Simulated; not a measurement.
## O started on a P site in zincblende GaP, 64 atoms, charge 0

All numbers come from an electronic-structure code (PAW, plane waves, no spin–orbit coupling) at the single k point (¼, ¼, ¼) without its symmetry partners. The atoms were relaxed with PBEsol in a fixed cell; other functionals are single points on those atoms unless said otherwise. The valence top and gap of the host come from its small cell on a dense mesh, with the band extrema sought between the mesh points, lined up by the mean potential, PBEsol gap 1.45 eV, HSE06 (atoms relaxed with HSE06) gap 2.24 eV.

Relaxed structure:

```yaml
crystal:
  lattice:
    - [10.87698, 0.00000, 0.00000]
    - [0.00000, 10.87698, 0.00000]
    - [0.00000, 0.00000, 10.87698]
  atoms:
    - { symbol: Ga, position: [0.00056, 0.00040, 0.00018] }
    - { symbol: Ga, position: [0.99903, 0.99884, 0.50044] }
    - { symbol: Ga, position: [0.99911, 0.50068, 0.99861] }
    - { symbol: Ga, position: [0.00033, 0.50044, 0.50018] }
    - { symbol: Ga, position: [0.50074, 0.99891, 0.99886] }
    - { symbol: Ga, position: [0.50064, 0.00007, 0.50022] }
    - { symbol: Ga, position: [0.50074, 0.50054, 0.99984] }
    - { symbol: Ga, position: [0.51167, 0.51147, 0.51114] }
    - { symbol: Ga, position: [0.25057, 0.25050, 0.00030] }
    - { symbol: Ga, position: [0.25251, 0.25233, 0.50038] }
    - { symbol: Ga, position: [0.25210, 0.75000, 0.99803] }
    - { symbol: Ga, position: [0.25064, 0.75103, 0.50069] }
    - { symbol: Ga, position: [0.75005, 0.25190, 0.99804] }
    - { symbol: Ga, position: [0.75110, 0.25052, 0.50066] }
    - { symbol: Ga, position: [0.75069, 0.75056, 0.99929] }
    - { symbol: Ga, position: [0.73846, 0.73828, 0.51013] }
    - { symbol: Ga, position: [0.25037, 0.00054, 0.25023] }
    - { symbol: Ga, position: [0.25217, 0.99847, 0.74996] }
    - { symbol: Ga, position: [0.25266, 0.50081, 0.25230] }
    - { symbol: Ga, position: [0.25060, 0.50069, 0.75048] }
    - { symbol: Ga, position: [0.75013, 0.99842, 0.25201] }
    - { symbol: Ga, position: [0.75027, 0.99947, 0.75016] }
    - { symbol: Ga, position: [0.75086, 0.50071, 0.25018] }
    - { symbol: Ga, position: [0.73801, 0.51061, 0.73787] }
    - { symbol: Ga, position: [0.00032, 0.25067, 0.25018] }
    - { symbol: Ga, position: [0.99838, 0.25219, 0.74985] }
    - { symbol: Ga, position: [0.99839, 0.74998, 0.25193] }
    - { symbol: Ga, position: [0.99925, 0.75042, 0.75022] }
    - { symbol: Ga, position: [0.50076, 0.25262, 0.25234] }
    - { symbol: Ga, position: [0.50045, 0.25070, 0.75060] }
    - { symbol: Ga, position: [0.50055, 0.75095, 0.25025] }
    - { symbol: Ga, position: [0.51048, 0.73826, 0.73820] }
    - { symbol: P, position: [0.12532, 0.12548, 0.12513] }
    - { symbol: P, position: [0.12585, 0.12584, 0.62556] }
    - { symbol: P, position: [0.12590, 0.62577, 0.12561] }
    - { symbol: P, position: [0.12521, 0.62557, 0.62526] }
    - { symbol: P, position: [0.62580, 0.12585, 0.12568] }
    - { symbol: P, position: [0.62538, 0.12537, 0.62524] }
    - { symbol: P, position: [0.62547, 0.62561, 0.12502] }
    - { symbol: P, position: [0.37582, 0.37578, 0.12529] }
    - { symbol: P, position: [0.37955, 0.37963, 0.62562] }
    - { symbol: P, position: [0.37533, 0.87507, 0.12477] }
    - { symbol: P, position: [0.37928, 0.87175, 0.62519] }
    - { symbol: P, position: [0.87495, 0.37550, 0.12461] }
    - { symbol: P, position: [0.87173, 0.37930, 0.62513] }
    - { symbol: P, position: [0.87507, 0.87505, 0.12521] }
    - { symbol: P, position: [0.87117, 0.87129, 0.62449] }
    - { symbol: P, position: [0.37581, 0.12543, 0.37541] }
    - { symbol: P, position: [0.37554, 0.12505, 0.87493] }
    - { symbol: P, position: [0.37964, 0.62621, 0.37948] }
    - { symbol: P, position: [0.37916, 0.62518, 0.87140] }
    - { symbol: P, position: [0.87516, 0.12508, 0.37531] }
    - { symbol: P, position: [0.87497, 0.12523, 0.87460] }
    - { symbol: P, position: [0.87172, 0.62515, 0.37885] }
    - { symbol: P, position: [0.87120, 0.62468, 0.87098] }
    - { symbol: P, position: [0.12563, 0.37564, 0.37538] }
    - { symbol: P, position: [0.12519, 0.37543, 0.87478] }
    - { symbol: P, position: [0.12515, 0.87499, 0.37527] }
    - { symbol: P, position: [0.12535, 0.87487, 0.87459] }
    - { symbol: P, position: [0.62628, 0.37952, 0.37939] }
    - { symbol: P, position: [0.62533, 0.37906, 0.87131] }
    - { symbol: P, position: [0.62530, 0.87157, 0.37883] }
    - { symbol: P, position: [0.62481, 0.87124, 0.87110] }
    - { symbol: O, position: [0.62265, 0.62218, 0.62245] }
```

Chemical potentials μ are those of reference phases of the elements at zero temperature by the same functional (the usual solids, diamond for C, grey Sn, and the molecules H2, N2, O2, F2, Cl2, Br2 and S8).

| functional | E(defect) − E(host) − Σ nμ + q·E_VBM (eV) | monopole (eV) | alignment (eV) | formation energy at E_F = VBM (eV) | moment (μB) | wall time, shared host |
| --- | --- | --- | --- | --- | --- | --- |
| PBEsol | -0.41 | 0.00 | 0.00 | -0.41 | 1.0 | 8.6 s on NVIDIA H100 (relaxation) |
| HSE06 (atoms relaxed with HSE06) | 0.10 | 0.00 | 0.00 | 0.10 | 1.0 | 2.1 min on NVIDIA H100 (relaxation) |

HSE06 (atoms relaxed with HSE06) one-electron levels near the gap (the ten most localised at most), from the host's valence top:

| level (eV) | spin | filling | atoms sharing it | element of the atom with most weight |
| --- | --- | --- | --- | --- |
| 1.13 | up | 1.00 | 18.9 | O |
| 1.68 | down | 0.00 | 20.3 | spread |
| 2.49 | up | 0.00 | 61.7 | spread |
| 2.49 | up | 0.00 | 61.8 | spread |
| 2.52 | down | 0.00 | 62.3 | spread |
| 2.53 | down | 0.00 | 62.3 | spread |
| 2.54 | up | 0.00 | 57.8 | spread |

All elements are taken at their own reference at once; growth conditions shift these energies, within the limits that competing phases set.

One k point and a cell of this size can leave errors of several tenths of an eV in such numbers.
